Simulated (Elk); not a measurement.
## Band table of a virtual crystal with nuclear charges 37.55

```
cell (Å)
  0.0000 3.2245 3.2245
  3.2245 0.0000 3.2245
  3.2245 3.2245 0.0000
atom  nuclear charge  fractional position
  1  37.55  0.0000 0.0000 0.0000
```

The cell is a prototype at a set volume, not relaxed; it needn't be the stable phase.

Computed with Elk 11.2.3 (with local patches); functional PBEsol, scalar-relativistic. Settings: a Γ-centred 10×10×10 k mesh, Fermi–Dirac smearing of 0.054 eV, R·Kmax = 7.5, lmax = 8, sphere radii Z=37.55 2.60 bohr, no spin polarisation. Methods: all-electron APW+lo with Dirac cores.

This run: fcc structure.

Fractional nuclear charges stand for the mean of neighbouring elements (virtual-crystal approximation).

Elk's basis wasn't converged run by run.

Path points, in fractions of the reciprocal vectors: Γ (0.000, 0.000, 0.000), X (0.500, 0.000, 0.500), U (0.625, 0.250, 0.625), K (0.375, 0.375, 0.750), L (0.500, 0.500, 0.500), W (0.500, 0.250, 0.750). The distance column jumps between branches of the path. Levels in eV from the Fermi level; bands 2 to 10, counted from the lowest band of the run. The gap is zero.

```
# k(1/Å) point b2 b3 b4 b5 b6 b7 b8 b9 b10
0.000 Γ -15.94 -15.94 -15.94 -2.93 2.97 2.97 2.97 4.40 4.40
0.139 - -15.94 -15.94 -15.94 -2.84 2.80 3.01 3.01 4.18 4.44
0.278 - -15.96 -15.95 -15.95 -2.56 2.40 3.13 3.13 3.63 4.56
0.418 - -15.99 -15.96 -15.96 -2.11 1.97 2.96 3.34 3.34 4.74
0.557 - -16.03 -15.97 -15.97 -1.54 1.59 2.31 3.65 3.65 4.96
0.696 - -16.05 -15.98 -15.98 -0.90 1.29 1.77 4.06 4.06 5.18
0.835 - -16.07 -15.99 -15.99 -0.31 1.11 1.38 4.56 4.56 5.35
0.974 X -16.08 -15.99 -15.99 -0.04 1.05 1.20 4.92 4.92 5.41
1.089 - -16.08 -16.00 -15.99 0.02 1.05 1.19 4.45 4.58 5.64
1.204 - -16.07 -16.01 -15.99 0.20 0.99 1.17 3.95 4.15 5.47
1.319 U -16.05 -16.02 -15.98 0.44 0.78 1.15 3.79 3.79 5.20
1.915 K -16.05 -16.02 -15.98 0.44 0.78 1.15 3.79 3.79 5.20
2.045 - -16.04 -16.04 -15.97 0.19 0.91 1.17 3.51 4.10 4.83
2.174 - -16.05 -16.01 -15.96 -0.45 1.25 1.38 3.36 4.42 4.81
2.303 - -16.04 -15.99 -15.95 -1.11 1.42 1.90 3.34 4.03 5.52
2.432 - -16.02 -15.97 -15.95 -1.71 1.68 2.42 3.46 3.67 5.02
2.561 - -16.00 -15.96 -15.94 -2.22 2.03 2.83 3.37 3.69 4.57
2.690 - -15.97 -15.95 -15.94 -2.61 2.44 3.01 3.15 3.99 4.38
2.820 - -15.94 -15.94 -15.94 -2.85 2.81 3.00 3.01 4.27 4.38
2.949 Γ -15.94 -15.94 -15.94 -2.93 2.97 2.97 2.97 4.40 4.40
3.089 - -15.95 -15.94 -15.94 -2.84 2.77 3.01 3.01 4.32 4.32
3.230 - -15.98 -15.94 -15.94 -2.55 2.32 3.10 3.10 4.20 4.20
3.371 - -16.01 -15.95 -15.95 -2.11 1.78 3.09 3.09 4.30 4.30
3.511 - -16.05 -15.95 -15.95 -1.54 1.23 2.96 2.96 4.67 4.67
3.652 - -16.08 -15.95 -15.95 -0.93 0.68 2.84 2.84 5.15 5.15
3.793 L -16.09 -15.96 -15.96 -0.55 0.33 2.79 2.79 5.40 5.40
3.907 - -16.08 -15.96 -15.96 -0.48 0.33 2.64 2.84 5.33 5.40
4.022 - -16.08 -15.98 -15.96 -0.27 0.35 2.29 2.98 4.97 5.40
4.137 - -16.07 -16.00 -15.97 0.05 0.39 1.88 3.12 4.55 5.43
4.252 - -16.05 -16.02 -15.98 0.45 0.46 1.50 3.01 4.50 5.48
4.367 - -16.04 -16.03 -15.99 0.55 0.87 1.21 2.63 4.90 5.52
4.482 W -16.04 -16.04 -15.99 0.60 1.09 1.09 2.41 5.48 5.54
4.603 - -16.05 -16.02 -15.99 0.47 1.06 1.12 2.68 5.35 5.47
4.725 - -16.07 -16.01 -15.99 0.22 1.05 1.16 3.34 5.14 5.46
4.847 - -16.08 -16.00 -15.99 0.03 1.05 1.19 4.19 4.98 5.44
4.969 X -16.08 -15.99 -15.99 -0.04 1.05 1.20 4.92 4.92 5.41
```

Timing: the Elk run behind this took 11 s (wall time) on one thread of Arm Neoverse V2. The command was `OMP_NUM_THREADS=1 elk`. The host was shared with other jobs.
